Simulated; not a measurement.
Computed with DFT PBE, scalar-relativistic, plane waves, PAW. Several structures of Lu2Si3P were relaxed, and the powder pattern of one of them was computed from 10° to 70° in 2θ (λ = 1.5406 Å; lines under 1 % are left out).

Cu Kα1 powder pattern (kinematic, no thermal factors).
| 2θ (°) | relative intensity |
| --- | --- |
| 18.85 | 78 |
| 23.26 | 39 |
| 30.11 | 100 |
| 33.13 | 71 |
| 38.24 | 24 |
| 38.39 | 55 |
| 45.24 | 16 |
| 47.55 | 26 |
| 51.47 | 41 |
| 51.59 | 24 |
| 53.58 | 10 |
| 57.32 | 34 |
| 58.85 | 4 |
| 62.59 | 23 |
| 64.15 | 12 |
| 67.72 | 10 |
| 69.23 | 10 |
| 69.52 | 8 |

Question: Which structure gives it?
A. Space group P-6m2 (No. 187), hexagonal, a = 4.117 Å, c = 7.447 Å. Lu has 3 P at 2.99 Å and 9 Si at 2.99–3.05 Å; Si on its first site is surrounded by 3 Si at 2.38 Å and 6 Lu at 3.05 Å; P has 3 Si at 2.38 Å and 6 Lu at 2.99 Å; 2 more sites not described.
B. Space group I4/mmm (No. 139), tetragonal, a = 5.404 Å, c = 9.407 Å. Lu is surrounded by 2 P at 2.70 Å and 2 Si at 2.70 Å; Si on a site of symmetry 4mm has 1 Si at 2.31 Å and 1 P at 2.39 Å; P has 2 Si at 2.39 Å and 4 Lu at 2.70 Å; 1 more site not described.
C. Space group P4/mmm (No. 123), tetragonal, a = 5.393 Å, c = 6.729 Å. Lu has 2 P at 2.70 Å and 2 Si at 2.70 Å; Si on a site of symmetry 4mm has 2 Si at 2.23–2.25 Å; P has 4 Lu at 2.70 Å; 1 more site not described.
D. Space group P6/mmm (No. 191), hexagonal, a = 5.221 Å, c = 4.992 Å. Lu has 6 Si at 2.92 Å, 3 Lu at 3.01 Å and 3 P at 3.01 Å; around Si lie 4 Si at 2.61 Å and 4 Lu at 2.92 Å; P has 6 Lu at 3.01 Å.

Answer: B. Its strongest line, at 2θ = 30.11°, has d = λ/(2 sin θ) = 2.966 Å and is the (1 1 2) reflection of the conventional I4/mmm cell with a = 5.404 Å, c = 9.407 Å. The others have their strongest lines at 34.8° (A); 13.1° (C); 38.9° (D).

The cells needn't be stable.
